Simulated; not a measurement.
What a trial cell of Zr₃Nb relaxes into

All numbers below come from DFT PBE, scalar-relativistic, plane waves, PAW. Cutoff 420 eV, Γ-centred k mesh, Gaussian smearing, no spin polarisation in the final step.

Zr₃Nb was placed on the A15 structure type (Pm-3n, No. 223), with Nb in place of Si, Zr in place of Cr, at a guessed volume.

```
Zr Nb
1.0
     5.11590    0.00000    0.00000
     0.00000    5.11590    0.00000
     0.00000    0.00000    5.11590
Zr Nb
6 2
Direct
  0.00000 0.50000 0.25000
  0.00000 0.50000 0.75000
  0.25000 0.00000 0.50000
  0.75000 0.00000 0.50000
  0.50000 0.75000 0.00000
  0.50000 0.25000 0.00000
  0.00000 0.00000 0.00000
  0.50000 0.50000 0.50000
```

Cell and atoms relax at zero pressure; the relaxation can't lower the symmetry of the start. After a coarse first stage the cell is made exact in the group found at 0.06 Å.

The zero of energy is the elements' standard structures at the same level; no fitted shifts are applied.

(1) Describe the relaxed structure.

(2) What are its volume, energy, density and gap?

## Answers

(1) It keeps Pm-3n (No. 223). The result has the A15 structure. Conventional cell: a = 5.578 Å. Zr is coordinated by 2 Zr at 2.79 Å, 4 Nb at 3.12 Å and 8 Zr at 3.42 Å; around Nb lie 12 Zr at 3.12 Å.

```xyz
8
Lattice="5.5776 0.0000 0.0000 0.0000 5.5776 0.0000 0.0000 0.0000 5.5776" Properties=species:S:1:pos:R:3 pbc="T T T"
Zr    0.0000    2.7888    1.3944
Zr    0.0000    2.7888    4.1832
Zr    1.3944    0.0000    2.7888
Zr    4.1832    0.0000    2.7888
Zr    2.7888    4.1832    0.0000
Zr    2.7888    1.3944    0.0000
Nb    0.0000    0.0000    0.0000
Nb    2.7888    2.7888    2.7888
```

(2) The volume per atom is 21.69 Å³. The density is 7.02 g/cm³. The energy over the elements is 0.16 eV/atom. The gap on the 8×8×8 mesh is 0 eV (a metal).

The final run used a 8×8×8 mesh on its 8-atom cell and 0.10 eV smearing. The k mesh leaves about 4 meV/atom of noise in metals. Symmetry constrained the relaxation, so the result can be a saddle point.

Cost: 3 runs of about 1.4 core-minutes in all, on Intel Xeon 6975P-C (Granite Rapids) (shared hosts).